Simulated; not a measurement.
Method: DFT PBE, scalar-relativistic, plane waves, PAW. Settings: cutoff 420 eV, Γ-centred meshes spaced at most about 0.3 Å⁻¹, and about 0.25 Å⁻¹ or finer for metals (2π included), Gaussian smearing. No spin polarisation.

All energies are static (0 K, no zero-point motion).

Compare these two cells of Ca2Al2O3, each relaxed at this level.

A. Space group R-3m (No. 166), trigonal, a = 5.396 Å, c = 12.533 Å. Ca on its first site has 6 O at 2.61 Å and 2 Al at 3.05 Å; around Ca on its second site lie 6 O at 2.70 Å and 8 Al at 3.22–3.26 Å; Al has 3 O at 1.83 Å and 8 Ca at 3.05–3.31 Å; O is surrounded by 2 Al at 1.83 Å, 4 Ca at 2.61–2.70 Å and 4 O at 2.70 Å.

B. Space group I2_13 (No. 199), cubic, a = 7.408 Å. Ca has 3 O at 2.48 Å, 3 O at 2.76 Å and 8 Al at 3.19–3.22 Å; Al has 3 O at 1.86 Å and 8 Ca at 3.19–3.22 Å; around O lie 2 Al at 1.86 Å, 2 Ca at 2.48 Å, 2 Ca at 2.76 Å and 4 O at 2.77 Å.

Task: Which would you expect to be lower, and how large is the difference?

Result: B is lower, by 8 meV/atom. A has space group R-3m (No. 166), 15.1 Å³/atom and no gap on its mesh; B has space group I2_13 (No. 199), 14.5 Å³/atom and no gap. Counting O atoms around Al and Ca (those within 1.25 times the shortest such distance or 1.15 times the sum of covalent radii, 1.27 where that leaves under three; a plus sign parts nearer from farther groups), A has Ca 6, Al 3 and B has Ca 3+3, Al 3. The denser one is the lower, and pressure would at first widen the difference. Both come from invented guesses.

For metals, differences of a few meV/atom aren't resolved. A magnetic state wasn't ruled out in cells without spin, among them R-3m, I2_13. Cells relaxed within their symmetry can be saddle points.
